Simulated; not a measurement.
Computed with DFT PBE, scalar-relativistic, plane waves, PAW. Several structures of CdHg2O3 were relaxed, and the powder pattern of one of them was computed from 10° to 70° in 2θ (λ = 1.5406 Å; lines under 1 % are left out).

Cu Kα1 powder pattern (kinematic, no thermal factors).
```csv
2θ (°),relative intensity
16.93,6
20.40,9
27.03,5
31.73,98
31.82,97
34.25,2
36.26,5
36.48,100
37.59,46
41.49,2
46.91,2
47.38,1
47.44,2
51.75,1
52.42,17
52.67,17
53.38,66
57.07,1
62.64,30
62.81,30
64.19,14
64.24,14
66.28,17
66.50,17
```

Question: Which structure gives it?
A.

```
Cd Hg O
1.0
     3.44044    0.00000    0.00000
    -1.72022    2.97951    0.00000
     0.00000    0.00000    8.46543
Cd Hg O
1 2 3
Cartesian
  0.0000 0.0000 0.0000
  1.7202 0.9932 2.7906
  0.0000 1.9863 5.6749
  0.0000 1.9863 1.3168
  0.0000 0.0000 4.2327
  1.7202 0.9932 7.1486
```

B.

```
Cd Hg O
1.0
    -1.73636    2.39109    5.23243
     1.73636   -2.39109    5.23243
     1.73636    2.39109   -5.23243
Cd Hg O
1 2 3
Direct
  0.50000 0.00000 0.50000
  0.16674 0.66674 0.50000
  0.83326 0.33326 0.50000
  0.65769 0.65769 0.00000
  0.00000 0.00000 0.00000
  0.34231 0.34231 0.00000
```

C.

```
Cd Hg O
1.0
     3.08809   -1.79365    0.00000
     3.08809    1.79365    0.00000
    -1.94444    0.00000    9.13096
Cd Hg O
1 2 3
Direct
  0.18125 0.81875 0.00000
  0.78280 0.92345 0.32282
  0.07655 0.21720 0.67718
  0.44893 0.11693 0.87130
  0.88307 0.55107 0.12870
  0.62740 0.37260 0.50000
```

Answer: B. Its strongest line, at 2θ = 36.48°, has d = λ/(2 sin θ) = 2.461 Å and is the (1 0 3) reflection of the conventional Immm cell with a = 3.473 Å, b = 4.782 Å, c = 10.465 Å. The others have their strongest lines at 31.8° (A); 29.5° (C).

The cells needn't be stable.
